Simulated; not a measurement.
A trial cell of MgZnO₂, before relaxation:

```
Mg Zn O
1.0
     1.63867    0.94608    5.35186
    -1.63867    0.94608    5.35186
     0.00000   -1.89217    5.35186
Mg Zn O
1 1 2
Direct
  0.50000 0.50000 0.50000
  0.00000 0.00000 0.00000
  0.12500 0.12500 0.12500
  0.62500 0.62500 0.62500
```

These are results of DFT PBE, scalar-relativistic, plane waves, PAW, not measurements. Cutoff 420 eV, Gaussian smearing, Γ-centred meshes. Cell and atoms relax on a converged mesh. The steps can't lower the symmetry of their start. No spin polarisation.

A guess keeps its type if space group and coordination stay and the shape of the cell changes little (axis ratios within about 15 %, angles within 6°); the volume may change.

Question: Does it keep its structure type, or change into something else?

Answer: It keeps its type. The symmetry stays R3m (No. 160). The volume per atom shrinks by 1.5 %, from 12.4 to 12.3 Å³. The shortest distance goes from 2.01 Å (Mg–O and Zn–O) to 1.99 Å (Mg–O). The ratio c/a of the conventional cell changes by a factor of 0.99. Counting neighbours within 15 % of an atom's shortest distance, the start has Mg 4, O 4, Zn 4 and the end Mg 4, O 4, Zn 4.

The last run used a 12×12×12 mesh for its 4-atom cell and Gaussian smearing of 0.02 eV. A later test with randomly moved atoms came back to the same energy, though modes that don't fit the test's cell weren't probed.

Wall-clock times with 4 atoms in the input, where recorded: PBE single point, 3.5 s; PBE cell relaxation, 2.3 min. They ran on one thread of Intel Xeon at 2.7 GHz. Launch command: `dft run input.yaml --threads 1 --pin off --max-ram 2560MiB --backend cpu --events-out ev --progress --plain --runs-dir out`. Each time covers all that its run computed. The hosts were shared with other jobs. The program was a development build.
